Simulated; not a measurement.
LaF3 in the Na3As-type structure

Computed with an electronic-structure code (plane waves, PAW, 500 eV cutoff): r²SCAN, scalar-relativistic, no spin polarisation, Γ-centred 6×6×4 mesh, 0.05 eV Gaussian smearing. The datasets are the program's generated set soft_2.

```
CELL_PARAMETERS angstrom
4.15906 0.00000 0.00000
-2.07953 3.60185 0.00000
0.00000 0.00000 7.34099
ATOMIC_POSITIONS crystal
La 0.33333 0.66667 0.25000
La 0.66667 0.33333 0.75000
F 0.00000 0.00000 0.25000
F 0.00000 0.00000 0.75000
F 0.33333 0.66667 0.91997
F 0.66667 0.33333 0.41997
F 0.66667 0.33333 0.08003
F 0.33333 0.66667 0.58003
```

The start was a prototype's sites filled with these elements; the Crystallography Open Database holds the compound in this structure.

Cell and atoms are those of this level's equilibrium.

The cell has space group P6_3/mmc (read at 0.01 Å). In it the stress is 0.00, 0.00, 0.00, 0.00, 0.00, 0.00 GPa and the largest force component 0.001 eV/Å. Each change below starts from this cell, without further relaxation. Stress is in GPa, positive in compression, in the order xx, yy, zz, yz, xz, xy; energies are counted from the cell above.

Problem. One atom was moved along a Cartesian axis, and these forces appeared. Which atom, and about how far?
| atom | Fx (eV/Å) | Fy | Fz |
| --- | --- | --- | --- |
| La1 | 0.020 | 0.000 | 0.000 |
| La2 | 0.003 | -0.006 | -0.010 |
| F3 | 0.008 | 0.000 | 0.000 |
| F4 | 0.131 | 0.008 | -0.006 |
| F5 | -0.262 | 0.009 | 0.008 |
| F6 | -0.006 | 0.000 | -0.003 |
| F7 | 0.123 | -0.011 | 0.009 |
| F8 | -0.017 | 0.000 | 0.002 |

Solution. Atom 5 (F) is moved by 0.08 Å along x; the energy changes by 10.4 meV per cell.

Problem. What stress follows from an engineering strain of -1 % in xy, atoms carried along?

Solution. 0.02, 0.01, 0.01, 0.00, 0.00, 0.58 GPa; the energy changes by 2.0 meV per cell.
```tsv
atom	Fx (eV/Å)	Fy	Fz
La1	-0.062	0.000	0.000
La2	0.062	0.000	0.000
F3	0.017	0.001	0.000
F4	-0.017	-0.001	0.000
F5	0.001	0.000	-0.001
F6	-0.001	0.000	-0.001
F7	-0.001	0.000	0.001
F8	0.001	0.000	0.001
```
The change of the stress over the strain gives a clamped-atom stiffness of about 58 GPa for this component.
In a harmonic crystal the energy would rise by V(½Cε² − σ₀ε), with σ₀ the stress of the unstrained cell, = 2.0 meV, which matches.

Problem. All atoms and the cell are disturbed at random:
```xyz
8
Lattice="4.2245 -0.0174 0.0036 -2.1273 3.6616 -0.0341 0.0064 -0.0658 7.3550" Properties=species:S:1:pos:R:3 pbc="T T T"
La   -0.0328    2.2986    1.8516
La    2.0484    1.0513    5.4575
F    -0.1545    0.0894    1.8457
F     0.0232   -0.0570    5.4425
F     0.0587    2.4185    6.7624
F     2.1257    1.2052    3.1269
F     2.2238    1.2224    0.5412
F     0.0249    2.4412    4.3007
```
Give the energy change, the stress and the forces.

Solution. 397.4 meV per cell; stress -2.06, -0.37, -1.16, 0.48, -0.18, 0.91 GPa. The gap on the mesh goes from 6.76 eV to 6.45 eV.
| atom | Fx (eV/Å) | Fy | Fz |
| --- | --- | --- | --- |
| La1 | -0.242 | 1.167 | -0.653 |
| La2 | 0.455 | 0.454 | 1.057 |
| F3 | 0.944 | -1.459 | 0.163 |
| F4 | -0.318 | -0.206 | 0.007 |
| F5 | 0.022 | -0.157 | 0.251 |
| F6 | -0.276 | 0.134 | -0.533 |
| F7 | -0.498 | 0.267 | 0.283 |
| F8 | -0.089 | -0.201 | -0.575 |

Kohn–Sham gaps of semilocal functionals lie under measured ones, often by a third or more. For elements this heavy, spin–orbit coupling would shift levels and gaps; it isn't included here.

Timing: 4 timed runs behind this (r2SCAN single point; inputs of 8 atoms) needed 7.6 to 19 s of wall time each, on 4 threads of Intel Xeon 6975P-C (Granite Rapids). Launch command: `dft run input.yaml --threads 4 --pin off --max-ram 8192MiB --backend cpu --events-out ev --progress --plain --runs-dir out`. The hosts were shared, so the times are rough. The program was a development build.
